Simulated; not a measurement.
**BAsCl2: a layer's gap in an electric field**

A free-standing slab of BAsCl2, 4 atoms in a cell of 3.502 × 3.502 Å, 4.62 Å thick (chair type), built from a prototype, its stability not tested in these runs. The program: PBE+D3(BJ), PAW, 420 eV, 9×9×1 mesh. A field x is applied in the vacuum along the normal, atoms held; the gap is the least over mesh and band path.

| x (V/Å) | gap y (eV) |
| --- | --- |
| -0.20 | 1.670 |
| 0.10 | 1.650 |
| 0.20 | 1.642 |
| 0.35 | ? |

Task: Fit y = E0 + c1 x + c2 x² to the other rows, say what c1 and c2 tell, and predict the missing gap.

Result: As many rows as coefficients, so the curve passes through them. y = 1.6573 − 0.070000 x − 0.033333 x². The linear term, -0.070 eV per V/Å, needs a layer whose two sides differ, so that the two edge states have their centres apart along the normal; the quadratic term, 4 meV at the largest field, is too small for rows at 1 meV to fix. At x = 0.35 the fit asked for gives 1.629 eV. The run gave 1.628 eV, so the fit is 0.001 eV too high, a small miss on the scale of the series. The form still works here, 37 % of the fitted range beyond its end.

Semilocal functionals give gaps under the measured ones; changes of the gap mostly carry over better.

Cost: 4 timed runs behind this (PBE+D3(BJ) single point; inputs of 4 atoms) took 21 to 24 s of wall time each, on one thread (processor not recorded). The program was a development build.
